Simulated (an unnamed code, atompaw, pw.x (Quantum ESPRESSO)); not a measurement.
## niobium (Nb): does the PAW (atompaw) potential hold in the solid?

niobium (Nb), PAW, made with atompaw 4.2.0.5 (LDA (PW92), scalar-relativistic). Core [Ar] 3d10, reference 4s2 4p6 4d4 5s1 5p0. Waves: 4s (bound): rc 1.90 bohr; 5s (bound): rc 2.15 bohr; 4p (bound): rc 1.90 bohr; 5p (bound, empty): rc 2.15 bohr; 4d (bound): rc 2.15 bohr; 4d channel at 1.1 Ry: rc 2.15 bohr. Local part: troulliermartins scheme with l = 3 at 0 Ry, radius 1.95 bohr. Core correction: smooth core density matched at 2.00 bohr. Augmentation charge: besselshape compensation charge, radius 1.70 bohr; PAW radius 2.15 bohr; waves and projectors: custom polynom2 7 10 vanderbiltortho.

Crystal test: bcc Nb in pw.x 7.5, no spin, 14³ k-points, Fermi–Dirac smearing 0.01 Ry, cutoffs 40/400 Ry. The reference is all-electron LAPW (unnamed code) with the same functional, mesh and smearing; V0 and B0 come from Birch–Murnaghan fits to the pressures at five volumes. Errors are pseudo minus all-electron; Δ is the rms difference of the E(V) curves that follow from these fits, minima aligned, over ±6 % about the mean V0. Mesh and smearing are coarse, so the numbers serve the comparison and aren't converged zero-temperature values; the lattice is a test structure that the element need not adopt.

All-electron: a0 = 3.250 Å (V0 = 17.17 Å³/atom), B0 = 187.3 GPa.

Question: How far does the potential miss the all-electron equation of state?

Answer: mean pressure error (GPa): -0.16; a0 (Å): 3.249; a0 error (%): -0.03; B0 error (%): +0.1; Δ (meV/atom): 0.6.

| V (Å³/atom) | P all-electron (GPa) | P pseudo (GPa) |
| --- | --- | --- |
| 16.348 | 10.04 | 9.85 |
| 16.778 | 4.51 | 4.35 |
| 17.208 | -0.41 | -0.57 |
| 17.638 | -4.80 | -4.95 |
| 18.068 | -8.72 | -8.86 |

Question: At the middle volume, how do free energy and pressure move when the wave cutoff is lowered (ecutrho held at 400 Ry)?

Answer:

| cutoff (Ry) | shift of F (meV/atom) | shift of P (GPa) |
| --- | --- | --- |
| 18 | +337.5 | -23.63 |
| 24 | +6.5 | -0.37 |
| 32 | +1.2 | +0.01 |

Input at the middle volume:

```
&control
  calculation='scf', prefix='x', pseudo_dir='./', outdir='./tmp', tstress=.true., disk_io='none'
/
&system
  ibrav=0, nat=1, ntyp=1, ecutwfc=40, ecutrho=400, nbnd=14,
  occupations='smearing', smearing='fd', degauss=0.01
/
&electrons
  conv_thr=1e-09, mixing_beta=0.4, electron_maxstep=70
/
ATOMIC_SPECIES
Nb 1.0 Nb.UPF
CELL_PARAMETERS angstrom
  -1.62638541 1.62638541 1.62638541
  1.62638541 -1.62638541 1.62638541
  1.62638541 1.62638541 -1.62638541
ATOMIC_POSITIONS crystal
Nb 0.0000 0.0000 0.0000
K_POINTS automatic
14 14 14 0 0 0
```

```bash
pw.x < Nb.scf.in > Nb.scf.out
```

Lines of the output:

```
Message from routine setup:
     using ibrav=0 with symmetry is DISCOURAGED, use correct ibrav instead
     lattice parameter (alat)  =       5.3233  a.u.
     unit-cell volume          =     116.1253 (a.u.)^3
     number of electrons       =        13.00
     number of Kohn-Sham states=           14
     kinetic-energy cutoff     =      40.0000  Ry
     charge density cutoff     =     400.0000  Ry
     scf convergence threshold =      1.0E-09
     Exchange-correlation= SLA PW NOGX NOGC
     number of k points=   104  Fermi-Dirac smearing, width (Ry)=  0.0100
     iteration #  1     ecut=    40.00 Ry     beta= 0.40
     total energy              =    -326.02662328 Ry
     estimated scf accuracy    <       0.21403944 Ry
     iteration #  2     ecut=    40.00 Ry     beta= 0.40
     total energy              =    -326.07935805 Ry
     estimated scf accuracy    <       0.00659069 Ry
     iteration #  3     ecut=    40.00 Ry     beta= 0.40
     total energy              =    -326.09664020 Ry
     estimated scf accuracy    <       0.00456213 Ry
     iteration #  4     ecut=    40.00 Ry     beta= 0.40
     total energy              =    -326.09686893 Ry
     estimated scf accuracy    <       0.00029213 Ry
     iteration #  5     ecut=    40.00 Ry     beta= 0.40
     total energy              =    -326.09706131 Ry
     estimated scf accuracy    <       0.00002294 Ry
     iteration #  6     ecut=    40.00 Ry     beta= 0.40
     total energy              =    -326.09707259 Ry
     estimated scf accuracy    <       0.00000016 Ry
     iteration #  7     ecut=    40.00 Ry     beta= 0.40
     total energy              =    -326.09707280 Ry
     estimated scf accuracy    <       0.00000002 Ry
     iteration #  8     ecut=    40.00 Ry     beta= 0.40
     the Fermi energy is    18.2335 ev
!    total energy              =    -326.09707281 Ry
     estimated scf accuracy    <          8.5E-10 Ry
     smearing contrib. (-TS)   =      -0.00618968 Ry
     convergence has been achieved in   8 iterations
          total   stress  (Ry/bohr**3)                   (kbar)     P=       -5.65
     Message from routine punch:
     Nothing written, as per user request (disk_io='none')
```

The run at the middle volume (104 k-points, 8 iterations) took about 12 s on one core of a shared host (Intel(R) Xeon(R) Platinum 8488C, 192 threads, 744 GiB, load 110).
